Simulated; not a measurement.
# Relaxing magnesium (bcc)

Level of theory: DFT, RPBE, plane waves (420 eV) with PAW, scalar-relativistic. (PAW data from PBE, frozen cores regenerated.)

k-point mesh 12×12×12, Fermi-Dirac smearing 0.1 eV, no spin polarisation. Cell and atoms relax.

Starting structure:

```
Mg
1.0
    -1.79765    1.79765    1.79765
     1.79765   -1.79765    1.79765
     1.79765    1.79765   -1.79765
Mg
1
Direct
  0.00000 0.00000 0.00000
```

Task: What cell does the relaxation end in?

Result: Im-3m with a = 3.618 Å; 23.69 Å³ per atom against 23.24 at the start (1.9 %).

Task: How much energy does the relaxation gain?

Result: 0.9 meV per atom.

Path of the relaxation (the plane waves are chosen anew near the end, which can shift the energy a little):

```
step  E − E(final) (meV/atom)  V (Å³/atom)  P (GPa)  max force (eV/Å)
   0                     0.93       23.237     0.67             0.000
   1                     0.09       23.560     0.19             0.000
   2                     0.01       23.688     0.01             0.000
   3                     0.00       23.688     0.00             0.000
```

Timing: the RPBE relaxation behind this took 2 s (wall time) on 2 threads of Arm Neoverse V1. The host was shared, and the program was a development build.
